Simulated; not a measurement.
Notes on C

```yaml
crystal:
  lattice:
    - [0.00000, 3.57832, 3.57832]
    - [3.57832, 0.00000, 3.57832]
    - [3.57832, 3.57832, 0.00000]
  atoms:
    - { symbol: C, position: [0.00000, 0.00000, 0.50000] }
    - { symbol: C, position: [0.00000, 0.50000, 0.00000] }
    - { symbol: C, position: [0.00000, 0.50000, 0.50000] }
    - { symbol: C, position: [0.50000, 0.00000, 0.00000] }
    - { symbol: C, position: [0.50000, 0.00000, 0.50000] }
    - { symbol: C, position: [0.50000, 0.50000, 0.00000] }
    - { symbol: C, position: [0.50000, 0.50000, 0.50000] }
    - { symbol: C, position: [0.13520, 0.13520, 0.13520] }
    - { symbol: C, position: [0.13520, 0.13520, 0.59441] }
    - { symbol: C, position: [0.13520, 0.59441, 0.13520] }
    - { symbol: C, position: [0.12500, 0.62500, 0.62500] }
    - { symbol: C, position: [0.59441, 0.13520, 0.13520] }
    - { symbol: C, position: [0.62500, 0.12500, 0.62500] }
    - { symbol: C, position: [0.62500, 0.62500, 0.12500] }
    - { symbol: C, position: [0.62500, 0.62500, 0.62500] }
```

The numbers come from plane-wave PAW DFT: r2SCAN, collinear spin, 500 eV, 6×6×6 Γ-centred k points, fermi-dirac occupations (width 0.1 eV). Nothing was relaxed.

The state carries no moments; the state need not be the lowest.

(1) Which atom feels the largest force, and which way?

(2) Is the cell too large or too small?

(3) Is there a gap?

(4) What do density and ELF say about some of the short contacts?

Origin: a cell with a point defect, so it need not be a known compound.

Answers

(1) The largest is on C8 (and as large on other atoms): 0.53 eV/Å, components (-0.30, -0.30, -0.30). It makes 105° with the line to a nearest neighbour, C1 at 1.51 Å.

(2) The pressure is -5.1 GPa (compression positive), so with the atoms held at these fractions the cell would first shrink.

(3) It is a metal, with about 1.3 states/eV a cell as the mean within 0.25 eV of the Fermi level, mostly C p (93 %).

(4) C–C at 1.51 Å: least valence density 1.72 e/Å³ and ELF 0.94 there. Both are smooth PAW fields, read partly inside the augmentation spheres.

Time and hardware: the run behind this (15 atoms in its input) needed 3.1 min of wall time on 2 threads (processor not recorded). The program was a development build.
